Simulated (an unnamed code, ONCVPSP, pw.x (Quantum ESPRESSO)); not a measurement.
## From atom to crystal: ONCV potential for silicon (Si)

ONCVPSP 4.0.1.1 (patched build) input, shortened (lines: element, Z, core and valence counts, functional; n l f; lmax; l rc ep ncon nbas qcut; lloc lpopt rc5 dvloc0; l nproj debl; icmod fcfact rcfact), PBE, scalar-relativistic:

```
  Si 14.00    3    2        4      upf
    1    0    2.00
    2    0    2.00
    2    1    6.00
    3    0    2.00
    3    1    1.00
    2
    0    1.75    0.00    3    6    3.20
    1    1.75    0.00    3    6    4.40
    2    1.55    0.17    4    8    7.30
    4    5    1.20   -1.00
    0    2    2.40
    1    2    3.50
    2    2    2.70
    3    4.00    1.05
```

Atomic tests: cutoffs needed: 15 Ha and 31 Ha (the cutoffs (Ha) at which the residual kinetic energy of the hardest occupied pseudo-wave falls to 1 and 0.1 mHa per electron); ghost test: no bound ghost flagged but for a GHOST(-) flag that falls on a real empty level of the atom; GHOST(+) flagged for s at 111.5 eV; largest excitation error: +59 meV (all-electron minus pseudo) for 3s1 3p0, out of 4 test configurations.

Crystal test: diamond Si in pw.x 7.5, no spin, 8³ k-points, Fermi–Dirac smearing 0.01 Ry, cutoffs 75/300 Ry. The reference is all-electron LAPW (unnamed code) with the same functional, mesh and smearing; V0 and B0 come from Birch–Murnaghan fits to the pressures at five volumes. Errors are pseudo minus all-electron; Δ is the rms difference of the E(V) curves that follow from these fits, minima aligned, over ±6 % about the mean V0. Mesh and smearing are coarse, so the numbers serve the comparison and aren't converged zero-temperature values; the lattice is a test structure that the element need not adopt.

```tsv
V (Å³/atom)	P all-electron (GPa)	P pseudo (GPa)
19.440	5.01	5.06
19.951	2.31	2.40
20.463	-0.05	0.06
20.975	-2.12	-1.99
21.486	-3.93	-3.79
```

All-electron: a0 = 5.469 Å (V0 = 20.45 Å³/atom), B0 = 88.5 GPa.

Pseudopotential: mean pressure error (GPa): +0.10; a0 (Å): 5.472; a0 error (%): +0.04; B0 error (%): -1.4; Δ (meV/atom): 0.5.

Problem. At the middle volume, how do free energy and pressure move when the wave cutoff is lowered (ecutrho kept at four times it)?

Solution.

```json
{"cutoff (Ry)": "34", "shift of F (meV/atom)": "+29.8", "shift of P (GPa)": "-0.04"}
{"cutoff (Ry)": "45", "shift of F (meV/atom)": "+20.2", "shift of P (GPa)": "-0.39"}
{"cutoff (Ry)": "60", "shift of F (meV/atom)": "+1.6", "shift of P (GPa)": "-0.13"}
```

Input at the middle volume:

```
&control
  calculation='scf', prefix='x', pseudo_dir='./', outdir='./tmp', tstress=.true., disk_io='low'
/
&system
  ibrav=0, nat=2, ntyp=1, ecutwfc=75, ecutrho=300, nbnd=11,
  occupations='smearing', smearing='fd', degauss=0.01
/
&electrons
  conv_thr=1e-09, mixing_beta=0.4, electron_maxstep=70
/
ATOMIC_SPECIES
Si 1.0 Si.UPF
CELL_PARAMETERS angstrom
  0.00000000 2.73520428 2.73520428
  2.73520428 0.00000000 2.73520428
  2.73520428 2.73520428 0.00000000
ATOMIC_POSITIONS crystal
Si 0.0000 0.0000 0.0000
Si 0.2500 0.2500 0.2500
K_POINTS automatic
8 8 8 0 0 0
```

```bash
pw.x < Si.scf.in > Si.scf.out
```

Lines of the output:

```
Message from routine setup:
     using ibrav=0 with symmetry is DISCOURAGED, use correct ibrav instead
     lattice parameter (alat)  =       7.3098  a.u.
     unit-cell volume          =     276.1823 (a.u.)^3
     number of electrons       =         8.00
     number of Kohn-Sham states=           11
     kinetic-energy cutoff     =      75.0000  Ry
     charge density cutoff     =     300.0000  Ry
     scf convergence threshold =      1.0E-09
     Exchange-correlation= PBE
     number of k points=    29  Fermi-Dirac smearing, width (Ry)=  0.0100
     iteration #  1     ecut=    75.00 Ry     beta= 0.40
     total energy              =     -16.31528006 Ry
     estimated scf accuracy    <       0.06343208 Ry
     iteration #  2     ecut=    75.00 Ry     beta= 0.40
     total energy              =     -16.31166251 Ry
     estimated scf accuracy    <       0.01954618 Ry
     iteration #  3     ecut=    75.00 Ry     beta= 0.40
     total energy              =     -16.31252424 Ry
     estimated scf accuracy    <       0.00041928 Ry
     iteration #  4     ecut=    75.00 Ry     beta= 0.40
     total energy              =     -16.31257914 Ry
     estimated scf accuracy    <       0.00000131 Ry
     iteration #  5     ecut=    75.00 Ry     beta= 0.40
     total energy              =     -16.31258224 Ry
     estimated scf accuracy    <       0.00000012 Ry
     iteration #  6     ecut=    75.00 Ry     beta= 0.40
     total energy              =     -16.31258227 Ry
     estimated scf accuracy    <       0.00000006 Ry
     iteration #  7     ecut=    75.00 Ry     beta= 0.40
     total energy              =     -16.31258228 Ry
     estimated scf accuracy    <          1.1E-09 Ry
     iteration #  8     ecut=    75.00 Ry     beta= 0.40
     the Fermi energy is     6.2732 ev
!    total energy              =     -16.31258228 Ry
     estimated scf accuracy    <          5.8E-11 Ry
     smearing contrib. (-TS)   =      -0.00028162 Ry
     The total energy is F=E-TS. E is the sum of the following terms:
     one-electron contribution =       4.66340653 Ry
     hartree contribution      =       1.11722916 Ry
     xc contribution           =      -5.41808227 Ry
     ewald contribution        =     -16.67485408 Ry
     convergence has been achieved in   8 iterations
          total   stress  (Ry/bohr**3)                   (kbar)     P=        0.57
```

The run at the middle volume (29 k-points, 8 iterations) took about 17 s on one core of a shared host (Neoverse-V2, 96 threads, 742 GiB, load 62).
